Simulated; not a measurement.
All numbers below come from DFT PBE, scalar-relativistic, plane waves, PAW. All cells share a 420 eV cutoff and Γ-centred k meshes spaced at most about 0.3 Å⁻¹ (about 0.25 or finer for metals, 2π included). No spin polarisation.

Temperature and zero-point effects are left out.

Compare these two cells of Li₄SiN, each relaxed at this level.

A.

```yaml
crystal:
  lattice:
    - [4.46907, 0.00000, 0.00000]
    - [-2.23454, 3.87033, 0.00000]
    - [0.00000, 0.00000, 4.87125]
  atoms:
    - { symbol: Li, position: [0.83886, 0.16114, 0.00000] }
    - { symbol: Li, position: [0.83886, 0.67772, 0.00000] }
    - { symbol: Li, position: [0.32228, 0.16114, 0.00000] }
    - { symbol: Li, position: [0.66667, 0.33333, 0.50000] }
    - { symbol: Si, position: [0.00000, 0.00000, 0.50000] }
    - { symbol: N, position: [0.33333, 0.66667, 0.00000] }
```

B.

```yaml
crystal:
  lattice:
    - [5.70555, 0.00000, 0.00000]
    - [0.00000, 5.70555, 0.00000]
    - [0.00000, 0.00000, 2.51977]
  atoms:
    - { symbol: Li, position: [0.70190, 0.70190, 0.50000] }
    - { symbol: Li, position: [0.29810, 0.29810, 0.50000] }
    - { symbol: Li, position: [0.29810, 0.70190, 0.50000] }
    - { symbol: Li, position: [0.70190, 0.29810, 0.50000] }
    - { symbol: Si, position: [0.00000, 0.00000, 0.00000] }
    - { symbol: N, position: [0.50000, 0.50000, 0.00000] }
```

Question: Which form is favoured at zero pressure, and by what margin per atom?

Answer: B is lower, by 0.72 eV/atom. A has space group P-6m2 (No. 187), 14.0 Å³/atom and no gap on its mesh; B has space group P4/mmm (No. 123), 13.7 Å³/atom and no gap. Counting Li or Si atoms around N (for each partner element, those within 1.25 times its shortest distance or 1.15 times the sum of covalent radii, where it is the nearest in units of that sum or under 1.3), A has N 6 and B has N 8. B holds Si–Si chains (shortest 2.52 Å); in A the shortest Si–Si distance is 4.47 Å. In A, Li on a site of symmetry mm2 is surrounded by 2 Li at 2.16 Å, 2 N at 2.23 Å, 2 Li at 2.31 Å, 2 Si at 2.74 Å and 2 Li at 2.78 Å; around Si lie 3 Li at 2.58 Å and 6 Li at 2.74 Å; N has 6 Li at 2.23 Å; 1 more site not described. In B, Li has 2 N at 2.06 Å, 2 Li at 2.30 Å, 2 Li at 2.52 Å and 2 Si at 2.72 Å; Si has 2 Si at 2.52 Å and 8 Li at 2.72 Å; N has 8 Li at 2.06 Å and 2 N at 2.52 Å. Both come from invented guesses.

Cells relaxed within their symmetry can be saddle points.
